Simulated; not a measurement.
input.yaml

```yaml
crystal:
  lattice:
    - [0.0, 1.7296566487, 1.7296566487]
    - [1.7296566487, 0.0, 1.7296566487]
    - [1.7296566487, 1.7296566487, 0.0]
  atoms:
    - { symbol: Ni, position: [0.0, 0.0, 0.0] }
hamiltonian:
  xc: pbesol
  pseudopotentials:
    kind: paw
    paw:
      Ni: "pseudopotentials/Ni.paw"
basis:
  ecutwfc: 420
  fft_grid_basis: typed
kpoints:
  mp_grid: { grid: [26, 26, 26], shift: [0, 0, 0] }
magnetization:
  spin_polarized: false
scf:
  occupations: { method: fermi_dirac, width: 0.1 }
```

Terminal output

```
Warning: the record states the generating functional pbe (its physics header spells it `PBE`), which answers neither for hamiltonian.xc's functional nor for the pbesol family's — results may be inconsistent (PPs are generated against a specific XC)
Engine: dft, x86_64-unknown-linux-gnu
Pseudopotentials: kind: paw
Pseudopotential: Ni, paw, valence charge 18, recommended cutoff 420 eV (normal) 
Functional definition: PBEsol
  exchange = pbesol_x
  correlation = pbesol_c
Crystal: 1 atoms, lattice volume = 10.349 Å³
Basis set: ecut = 420 eV, 181 PW (Γ)
Bands: 13, of which v1, the nominal top of the filled ones, is band 9 counted from 1 (8 counted from 0)
Symmetry: 48 space group operations
Space group: Fm-3m (ITA 225), of the structure as read, at distance tolerance 2.2e-5 Å
k-points: 511 of 17576
Non-local potential: Ni, projectors of the file, l = 0: 3, l = 1: 2, l = 2: 3, l = 3: 1
PAW form: soft (Blöchl's): semilocal exchange-correlation on the pseudo side does not see the compensation charge
PAW frozen core: Ni, regenerated for the run's functional, and the local potential with it (the file was generated under x = pbe(κ = 0.804, μ = 0.2195149727645171), c = pbe(β = 0.06672455060314922))
PAW one-centre angular grid: Ni, 590 points (default); XC on 64 Gauss nodes
Initial density: superposition of atomic densities (neutral atoms: chi_scale 0, normalization atom), corrected by the library's trained network
Initial wavefunctions: pseudopotential atomic-orbital guess
Functional: x = pbesol(κ = 0.804, μ = 0.12345679012345678), c = pbesol(β = 0.046)
SCF iter   1: F=—  HF=-5804.977228 eV  |F-HF|=—  |Δ(HF+E_count)|=         —  Δρ=2.55e-2  dr2=3.52e-2  ethr=1.77e-3  ⟨swp⟩=5.2  Hψ=35431  notcnv=0
SCF iter   2: F=—  HF=-5804.969725 eV  |F-HF|=—  |Δ(HF+E_count)|=   7.50e-3  Δρ=3.05e-3  dr2=4.86e-4  ethr=1.95e-4  ⟨swp⟩=2.0  Hψ=12450  notcnv=0
SCF iter   3: F=—  HF=-5804.969749 eV  |F-HF|=—  |Δ(HF+E_count)|=   2.43e-5  Δρ=7.09e-4  dr2=2.13e-5  ethr=2.70e-6  ⟨swp⟩=2.1  Hψ=8996  notcnv=0
SCF iter   4: F=—  HF=-5804.969773 eV  |F-HF|=—  |Δ(HF+E_count)|=   2.35e-5  Δρ=2.59e-5  dr2=4.60e-8  ethr=1.18e-7  ⟨swp⟩=2.1  Hψ=10339  notcnv=0
iter 5 did not close the SCF: its close was put off for the readings that it lacked (scf_convergence_deferred on its scf_iter line)
SCF iter   5: F=-5804.969773 eV  HF=-5804.969773 eV  |F-HF|=1.66e-9  |Δ(HF+E_count)|=   2.20e-8  Δρ=5.01e-6  dr2=6.88e-10  ethr=2.56e-10  ⟨swp⟩=2.3  Hψ=11307  notcnv=0
SCF iter   6: F=-5804.969773 eV  HF=-5804.969773 eV  |F-HF|=4.55e-12  |Δ(HF+E_count)|=   1.74e-9  Δρ=4.28e-7  dr2=7.46e-12  ethr=3.82e-12  ⟨swp⟩=1.4  Hψ=18715  notcnv=0
SCF 1 converged in 6 iterations: F = -5804.969773 eV  dr2 = 7.46e-12
SCF converged after 6 iterations
Free energy (F): -5804.969773 eV
Harris-Foulkes:  -5804.969773 eV  (|F-HF|=4.55e-12)
Internal energy: -5804.884675 eV  (E = F + TS)
E sigma→0 (E₀):  -5804.927224 eV
Entropy (-TS):   -0.085097 eV (-85.097 meV/atom)
Fermi energy:    19.010461 eV
--- Per-component energies (eV) ---
  E_band       = -266.573259
  E_kinetic    = 283.470095
  E_local      = -3353.384914  (includes V_loc(G=0)·N_el)
  E_nonlocal   = 636.032249
  E_hartree    = 1399.736079
  E_xc         = -84.920279
  E_vxc        = -109.917573  (∫ρ·V_xc dr)
  E_paw        = -1594.274037  (= ΣΔE_a)
  E_vpaw       = -522.245548  (= ΣTr[D̂ρ^β])
  E_aug_tail   = 0.000471  (compensation charges beyond the density's cutoff)
  E_ewald      = -3091.741628
  E_core_change = 0.197289  (= ΣΔE_core)
  E_smearing   = -0.085097  (= −TS)
  E_closure    = -0.000000  (closes the sum)
  Σ components = -5804.969773   (vs F -5804.969773, Δ=0.00e0)
```

Cost: the run behind this took 5.7 s (wall time) on one thread (processor not recorded). The program was a development build.
